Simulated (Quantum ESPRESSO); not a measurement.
# AlN (F-43m): zone-centre phonons, part 2 of 4

Aim: the zone-centre modes of AlN (F-43m).

Quantum ESPRESSO 7.5; DFT LDA, scalar-relativistic, plane waves, JTH PAW pseudopotentials.

So far. Step 2 (A first look): A gap of 3.2 eV opens on this mesh, so the crystal is taken as an insulator; the start stands at -4.1 GPa. Step 4 (Ground state): The cell stands at 0.22 GPa, close enough for stiff modes, while soft ones can move.

**5. Zone-centre response**

At q = 0 one unit cell holds all displacements; symmetry groups them into irreducible representations that are solved one by one. The response to a field gives ε∞ and the Born charges, which polar modes need.

Input file ph.in:

```
phonons
 &inputph
    prefix='x',
    outdir='./tmp',
    fildyn='g.dyn',
    tr2_ph=1.0d-18,
    epsil=.true.,
 /
0.000000000000 0.000000000000 0.000000000000
```

Run with:

```sh
OMP_NUM_THREADS=1 mpirun -n 4 ph.x -nk 4 -in ph.in > ph.out
```

What it wrote:

```text
[banners, grids, parts of the stress and lines that vanish by symmetry left out]
[banner, memory and clock lines left out]
Program PHONON v.7.5

     ./tmp/x.save/

     file Al.upf: wavefunction(s)  3S 0S 3P 0P renormalized
     file N.upf: wavefunction(s)  0S 0P renormalized

     IMPORTANT: XC functional enforced from input :
     Exchange-correlation= PW
                           (   1   4   0   0   0   0   0)
     Any further DFT definition will be discarded
     Please, verify this is what you really want

     G-vector sticks info

     Check: negative core charge=   -0.000005

     negative rho (up, down):  5.594E-04 0.000E+00
     Reading collected, re-writing distributed wavefunctions in ./tmp/

     Number and degeneracy of irreps per q-point
       N         xq(1)         xq(2)         xq(3)   N irreps
       1   0.000000000   0.000000000   0.000000000       2
        3   3

     Calculation of q =    0.0000000   0.0000000   0.0000000

     phonons

     bravais-lattice index     =            2
     lattice parameter (alat)  =       8.1970  a.u.
     unit-cell volume          =     137.6897 (a.u.)^3
     number of atoms/cell      =            2
     number of atomic types    =            2
     kinetic-energy cut-off    =      60.0000  Ry
     charge density cut-off    =     480.0000  Ry
     convergence threshold     =      1.0E-18
     beta                      =       0.7000
     number of iterations used =            4
     Exchange-correlation= PW
                           (   1   4   0   0   0   0   0)

     celldm(1)=    8.19698  celldm(2)=    0.00000  celldm(3)=    0.00000
     celldm(4)=    0.00000  celldm(5)=    0.00000  celldm(6)=    0.00000

     crystal axes: (cart. coord. in units of alat)
               a(1) = ( -0.5000  0.0000  0.5000 )
               a(2) = (  0.0000  0.5000  0.5000 )
               a(3) = ( -0.5000  0.5000  0.0000 )

     reciprocal axes: (cart. coord. in units 2 pi/alat)
               b(1) = ( -1.0000 -1.0000  1.0000 )
               b(2) = (  1.0000  1.0000  1.0000 )
               b(3) = ( -1.0000  1.0000 -1.0000 )

     Atoms inside the unit cell:

     Cartesian axes

     site n.  atom      mass           positions (alat units)
        1  Al     26.9815   tau(    1) = (    0.00000    0.00000    0.00000  )
        2  N      14.0070   tau(    2) = (   -0.75000    0.75000    0.75000  )

     Computing dynamical matrix for
                    q = (   0.0000000   0.0000000   0.0000000 )

     25 Sym.Ops. (with q -> -q+G )

     G cutoff =  816.9381  (  24357 G-vectors)     FFT grid: ( 45, 45, 45)
     G cutoff =  408.4690  (   8657 G-vectors)  smooth grid: ( 30, 30, 30)
     number of k points=    29
                       cart. coord. in units 2pi/alat
        k(    1) = (   0.0000000   0.0000000   0.0000000), wk =   0.0039062
        k(    2) = (  -0.1250000   0.1250000  -0.1250000), wk =   0.0312500
        k(    3) = (  -0.2500000   0.2500000  -0.2500000), wk =   0.0312500
        [... further k-points left out ...]

     PseudoPot. # 1 for Al read from file:
     ./pseudo/Al.upf
     Pseudo is Projector augmented-wave + core cor, Zval =  3.0
     Shape of augmentation charge: SINC**2
     Using radial grid of  982 points,  4 beta functions with:
                l(1) =   0
                l(2) =   0
                l(3) =   1
                l(4) =   1
     Q(r) pseudized with 0 coefficients

     PseudoPot. # 2 for N  read from file:
     ./pseudo/N.upf
     Pseudo is Projector augmented-wave + core cor, Zval =  5.0
     Shape of augmentation charge: SINC**2
     Using radial grid of  933 points,  4 beta functions with:
                l(1) =   0
                l(2) =   0
                l(3) =   1
                l(4) =   1
     Q(r) pseudized with 0 coefficients

     Mode symmetry, T_d (-43m)  point group:

     Electric field:
     Dielectric constant
     Born effective charges as d Force / d E

     Atomic displacements:
     There are    2 irreducible representations

     Representation     1      3 modes -  To be done

     Representation     2      3 modes -  To be done

     Alpha used in Ewald sum =   2.8000

     negative rho (up, down):  5.594E-04 0.000E+00

     Electric Fields Calculation

      iter #   1   av.it.:   5.3
      thresh= 1.000E-02 alpha_mix =  0.700 |ddv_scf|^2 =  1.354E-08

      iter #   2   av.it.:  10.1
      thresh= 1.164E-05 alpha_mix =  0.700 |ddv_scf|^2 =  1.179E-10

      iter #   3   av.it.:  10.3
      thresh= 1.086E-06 alpha_mix =  0.700 |ddv_scf|^2 =  8.152E-12

      iter #   4   av.it.:  10.3
      thresh= 2.855E-07 alpha_mix =  0.700 |ddv_scf|^2 =  6.545E-14

      iter #   5   av.it.:   9.5
      thresh= 2.558E-08 alpha_mix =  0.700 |ddv_scf|^2 =  1.251E-16

      iter #   6   av.it.:  10.2
      thresh= 1.119E-09 alpha_mix =  0.700 |ddv_scf|^2 =  7.027E-19

     End of electric fields calculation

          Dielectric constant in cartesian axis

          (       4.552407993      -0.000000000       0.000000000 )
          (       0.000000000       4.552407993      -0.000000000 )
          (       0.000000000      -0.000000000       4.552407993 )

          Effective charges (d Force / dE) in cartesian axis without acoustic sum rule applied (asr)

           atom    1  Al    Mean Z*:        2.53295
      Ex  (        2.53295        0.00000        0.00000 )
      Ey  (        0.00000        2.53295       -0.00000 )
      Ez  (        0.00000       -0.00000        2.53295 )
           atom    2  N     Mean Z*:       -2.53644
      Ex  (       -2.53644        0.00000       -0.00000 )
      Ey  (       -0.00000       -2.53644       -0.00000 )
      Ez  (        0.00000       -0.00000       -2.53644 )

          Effective charges Sum: Mean:       -0.00349
             -0.00349       -0.00000        0.00000
              0.00000       -0.00349       -0.00000
             -0.00000       -0.00000       -0.00349

          Effective charges (d Force / dE) in cartesian axis with asr applied:
           atom    1  Al    Mean Z*:        2.53469
      E*x (        2.53469       -0.00000        0.00000 )
      E*y (        0.00000        2.53469        0.00000 )
      E*z (       -0.00000        0.00000        2.53469 )
           atom    2  N     Mean Z*:       -2.53469
      E*x (       -2.53469        0.00000       -0.00000 )
      E*y (       -0.00000       -2.53469       -0.00000 )
      E*z (        0.00000       -0.00000       -2.53469 )

     Representation #   1 modes #   1   2   3

     Self-consistent Calculation

      iter #   1   av.it.:   6.1
      thresh= 1.000E-02 alpha_mix =  0.700 |ddv_scf|^2 =  2.988E-07

      iter #   2   av.it.:  10.3
      thresh= 5.466E-05 alpha_mix =  0.700 |ddv_scf|^2 =  2.534E-09

      iter #   3   av.it.:  10.3
      thresh= 5.033E-06 alpha_mix =  0.700 |ddv_scf|^2 =  1.693E-11

      iter #   4   av.it.:  10.4
      thresh= 4.115E-07 alpha_mix =  0.700 |ddv_scf|^2 =  1.220E-13

      iter #   5   av.it.:  10.1
      thresh= 3.492E-08 alpha_mix =  0.700 |ddv_scf|^2 =  5.631E-16

      iter #   6   av.it.:  10.0
      thresh= 2.373E-09 alpha_mix =  0.700 |ddv_scf|^2 =  9.397E-18

      iter #   7   av.it.:  10.0
      thresh= 3.065E-10 alpha_mix =  0.700 |ddv_scf|^2 =  8.024E-20

     End of self-consistent calculation

     Convergence has been achieved

     Representation #   2 modes #   4   5   6

     Self-consistent Calculation

      iter #   1   av.it.:   4.2
      thresh= 1.000E-02 alpha_mix =  0.700 |ddv_scf|^2 =  1.320E-09

      iter #   2   av.it.:  10.6
      thresh= 3.634E-06 alpha_mix =  0.700 |ddv_scf|^2 =  8.468E-11

      iter #   3   av.it.:  10.3
      thresh= 9.202E-07 alpha_mix =  0.700 |ddv_scf|^2 =  1.810E-12

      iter #   4   av.it.:  10.3
      thresh= 1.346E-07 alpha_mix =  0.700 |ddv_scf|^2 =  1.493E-14

      iter #   5   av.it.:  10.7
      thresh= 1.222E-08 alpha_mix =  0.700 |ddv_scf|^2 =  4.718E-17

      iter #   6   av.it.:  10.6
      thresh= 6.869E-10 alpha_mix =  0.700 |ddv_scf|^2 =  1.459E-18

      iter #   7   av.it.:  10.5
      thresh= 1.208E-10 alpha_mix =  0.700 |ddv_scf|^2 =  1.656E-21

     End of self-consistent calculation

     Convergence has been achieved

     Number of q in the star =    1
     List of q in the star:
          1   0.000000000   0.000000000   0.000000000

          Dielectric constant in cartesian axis

          (       4.552407993      -0.000000000       0.000000000 )
          (       0.000000000       4.552407993      -0.000000000 )
          (       0.000000000      -0.000000000       4.552407993 )

          Effective charges (d Force / dE) in cartesian axis without acoustic sum rule applied (asr)

           atom    1  Al    Mean Z*:        2.53295
      Ex  (        2.53295        0.00000        0.00000 )
      Ey  (        0.00000        2.53295       -0.00000 )
      Ez  (        0.00000       -0.00000        2.53295 )
           atom    2  N     Mean Z*:       -2.53644
      Ex  (       -2.53644        0.00000       -0.00000 )
      Ey  (       -0.00000       -2.53644       -0.00000 )
      Ez  (        0.00000       -0.00000       -2.53644 )

          Effective charges Sum: Mean:       -0.00349
             -0.00349       -0.00000        0.00000
              0.00000       -0.00349       -0.00000
             -0.00000       -0.00000       -0.00349

          Effective charges (d Force / dE) in cartesian axis with asr applied:
           atom    1  Al    Mean Z*:        2.53469
      E*x (        2.53469       -0.00000        0.00000 )
      E*y (        0.00000        2.53469        0.00000 )
      E*z (       -0.00000        0.00000        2.53469 )
           atom    2  N     Mean Z*:       -2.53469
      E*x (       -2.53469        0.00000       -0.00000 )
      E*y (       -0.00000       -2.53469       -0.00000 )
      E*z (        0.00000       -0.00000       -2.53469 )

     Diagonalizing the dynamical matrix

     q = (    0.000000000   0.000000000   0.000000000 )

 **************************************************************************
     freq (    1) =      -0.014707 [THz] =      -0.490580 [cm-1]
     freq (    2) =      -0.014707 [THz] =      -0.490580 [cm-1]
     freq (    3) =      -0.014707 [THz] =      -0.490580 [cm-1]
     freq (    4) =      20.037437 [THz] =     668.376939 [cm-1]
     freq (    5) =      20.037437 [THz] =     668.376939 [cm-1]
     freq (    6) =      20.037437 [THz] =     668.376939 [cm-1]
 **************************************************************************

     Mode symmetry, T_d (-43m)  point group:

     freq (   1-   3) =         -0.5  [cm-1]   --> T_2  G_15 P_4   I+R
     freq (   4-   6) =        668.4  [cm-1]   --> T_2  G_15 P_4   I+R
```

Elapsed: 21 s, on 4 MPI ranks of Arm Neoverse V1, shared host; 81 s of CPU time.

Read from the output:

```
miss of the charge sum rule                                       : 0.003490 e
largest acoustic frequency at the zone centre before the sum rule : -0.49 cm⁻¹
highest optical zone-centre mode (no LO-TO term)                  : 668.4 cm⁻¹
lowest optical zone-centre mode                                   : 668.4 cm⁻¹
mean high-frequency dielectric constant                           : 4.552
largest Born charge in size (third of the trace)                  : 2.536 e
```

Born charge (rows field, columns displacement), before the sum rule (e), principal values of the symmetric part by kind of site:

| atom | atoms with these values | low | middle | high | mean |
| --- | --- | --- | --- | --- | --- |
| Al1 | 1 | 2.53 | 2.53 | 2.53 | 2.53 |
| N2 | 1 | -2.54 | -2.54 | -2.54 | -2.54 |

In full for N2:

```
-2.54  0.00  0.00
 0.00 -2.54  0.00
 0.00  0.00 -2.54
```

High-frequency dielectric tensor:

```
4.55 0.00 0.00
0.00 4.55 0.00
0.00 0.00 4.55
```

The acoustic modes at Γ come out as far as 0.5 cm⁻¹ from zero, where they should vanish, a small numerical error; the Born charges miss their sum rule by 0.0035 e, which is good.

**6. Modes with the sum rule**

A rigid shift of the crystal must cost nothing, but grids and finite bases break this; the acoustic sum rule is imposed before the matrix is diagonalised again. With Born charges the intensities follow, and the static dielectric tensor.

Input file dynmat.in:

```
 &input
    fildyn='g.dyn',
    asr='simple',
    fileig='dynmat.eig',
    lperm=.true.,
 /
```

Run with:

```sh
dynmat.x -in dynmat.in > dynmat.out
```

What it wrote:

```text
[banner, memory and clock lines left out]
Program DYNMAT v.7.5

     Reading Dynamical Matrix from file g.dyn
     ...Force constants read
     ...epsilon and Z* read
     A direction for q was not specified:TO-LO splitting will be absent

     Polarizability (A^3 units)
     multiply by 0.457847 for Clausius-Mossotti correction
         5.767901    0.000000    0.000000
        -0.000000    5.767901   -0.000000
         0.000000   -0.000000    5.767901

     IR activities are in (D/A)^2/amu units

# mode   [cm-1]    [THz]      IR
    1     -0.00   -0.0000    0.0000
    2     -0.00   -0.0000    0.0000
    3     -0.00   -0.0000    0.0000
    4    668.38   20.0374   16.0757
    5    668.38   20.0374   16.0757
    6    668.38   20.0374   16.0757

Electronic dielectric permittivity tensor (relative, adimensional)
         4.552408    0.000000    0.000000
        -0.000000    4.552408   -0.000000
         0.000000   -0.000000    4.552408

 ... with zone-center polar mode contributions
         8.314028    0.000000    0.000000
         0.000000    8.314028    0.000000
         0.000000    0.000000    8.314028
```

Run time: 0.45 s. Hardware: 1 thread.

Numbers from this step:

```yaml
mean_static_dielectric_constant: 8.314
```

Unit eigenvectors of the mass-weighted matrix after the sum rule; no LO-TO term. Modes at Γ, with each element's share of the kinetic energy:

| mode | frequency (cm⁻¹) | symmetry | Al % | N % |
| --- | --- | --- | --- | --- |
| 1 | 0.0 | acoustic | 66 | 34 |
| 2 | 0.0 | acoustic | 66 | 34 |
| 3 | 0.0 | acoustic | 66 | 34 |
| 4 | 668.4 | T2 | 34 | 66 |
| 5 | 668.4 | T2 | 34 | 66 |
| 6 | 668.4 | T2 | 34 | 66 |

Displacements in mode 5 (668.4 cm⁻¹), the largest set to 1:
```
Al1  0.00  0.00 -0.52
N2   0.00  0.00  1.00
```

Degenerate modes summed, no LO-TO term. Infrared lines, with heights relative to the strongest:

| position (cm⁻¹) | lines merged | label | IR intensity, relative |
| --- | --- | --- | --- |
| 668 | 3 | T2 | 100 |

Static dielectric tensor (ions relaxed, fixed cell):

```
8.31 0.00 0.00
0.00 8.31 0.00
0.00 0.00 8.31
```

The rule moves no optical mode by more than 0.1 cm⁻¹.

**7. Modes along a direction of q (1 0 0)**

A longitudinal polar mode sets up a macroscopic field that stiffens it; the term hangs on the direction from which q goes to zero.

Input file dynmat.in:

```
 &input
    fildyn='g.dyn',
    asr='simple',
    fileig='dynmat.eig',
    q(1)=1.0,
    q(2)=0.0,
    q(3)=0.0,
 /
```

Run with:

```sh
dynmat.x -in dynmat.in > dynmat.out
```

What it wrote:

```text
[banner, memory and clock lines left out]
Program DYNMAT v.7.5

     Reading Dynamical Matrix from file g.dyn
     ...Force constants read
     ...epsilon and Z* read

     Polarizability (A^3 units)
     multiply by 0.457847 for Clausius-Mossotti correction
         5.767901    0.000000    0.000000
        -0.000000    5.767901   -0.000000
         0.000000   -0.000000    5.767901

     IR activities are in (D/A)^2/amu units

# mode   [cm-1]    [THz]      IR
    1     -0.00   -0.0000    0.0000
    2     -0.00   -0.0000    0.0000
    3      0.00    0.0000    0.0000
    4    668.38   20.0374   16.0757
    5    668.38   20.0374   16.0757
    6    903.25   27.0787   16.0757
```

Elapsed: 0.45 s, on 1 thread.

This step gave:

| Item | Value |
| --- | --- |
| highest mode moved by the LO-TO term | 903.2 cm⁻¹ |

Zone-centre frequencies as printed; negative means imaginary. Modes:

| mode | frequency (cm⁻¹) |
| --- | --- |
| 1 | 0 |
| 2 | 0 |
| 3 | 0 |
| 4 | 668.4 |
| 5 | 668.4 |
| 6 | 903.2 |

The field moves one mode, from 668 to 903 cm⁻¹; the others stay.

**8. Self-consistent run for the response, volume × 0.94**

Bonds stiffen under compression, so frequencies follow the volume; the atoms are not relaxed anew.

Input file scf.in:

```
 &control
    calculation='scf',
    prefix='x',
    outdir='./tmp',
    pseudo_dir='./pseudo',
    tprnfor=.true.,
    tstress=.true.,
 /
 &system
    ibrav=2,
    celldm(1)=8.02964667,
    nat=2,
    ntyp=2,
    ecutwfc=60.0,
    ecutrho=480.0,
    occupations='fixed',
    nbnd=6,
 /
 &electrons
    conv_thr=1.0d-12,
    mixing_beta=0.7,
    electron_maxstep=100,
 /
ATOMIC_SPECIES
 Al     26.9815  Al.upf
 N      14.0070  N.upf
ATOMIC_POSITIONS crystal
 Al     0.000000000   0.000000000   0.000000000
 N      0.750000000   0.750000000   0.750000000
K_POINTS automatic
 8 8 8 0 0 0
```

Run with:

```sh
OMP_NUM_THREADS=1 mpirun -n 4 pw.x -nk 4 -in scf.in > scf.out
```

What it wrote:

```text
[banners, grids, parts of the stress and lines that vanish by symmetry left out]
[banner, memory and clock lines left out]
Program PWSCF v.7.5

[...]
kinetic-energy cutoff     =      60.0000  Ry
     charge density cutoff     =     480.0000  Ry
     scf convergence threshold =      1.0E-12
[...]
Exchange-correlation= SLA PW NOGX NOGC
                           (   1   4   0   0   0   0   0)
[...]
24 Sym. Ops. (no inversion) found
[...]
number of k points=    29
[...]
End of self-consistent calculation
[...]
highest occupied, lowest unoccupied level (ev):     7.5534   10.8174
!    total energy              =     -65.27613759 Ry
[...]
convergence has been achieved in  12 iterations
[...]
atom    1 type  1   force =    -0.00000000    0.00000000   -0.00000000
     atom    2 type  2   force =     0.00000000    0.00000000   -0.00000000
     Total force =     0.000000     Total SCF correction =     0.000000
[...]
total   stress  (Ry/bohr**3)                   (kbar)     P=      150.56
[...]
XML data file, charge density, pseudopotentials, collected wavefunctions
```

It took 2.3 s on 4 MPI ranks.

This step gave:

| Item | Value |
| --- | --- |
| volume per atom | 9.590 Å³ |
| pressure | 15.06 GPa |
| gap on the k-mesh | 3.264 eV |

(Part 2 of 4 ends here.)

[Host names and launcher messages were left out of these logs when they were recorded.]

[Logs are printed without paths, hosts, clocks, repeated set-up lines and the standing remarks that a program may print on its own settings, such as how far it seeks lower states.]

[Hosts, paths, dates, database ids (printed as entryN), source tags and the programs' standing remarks are cut or masked in the printed files.]
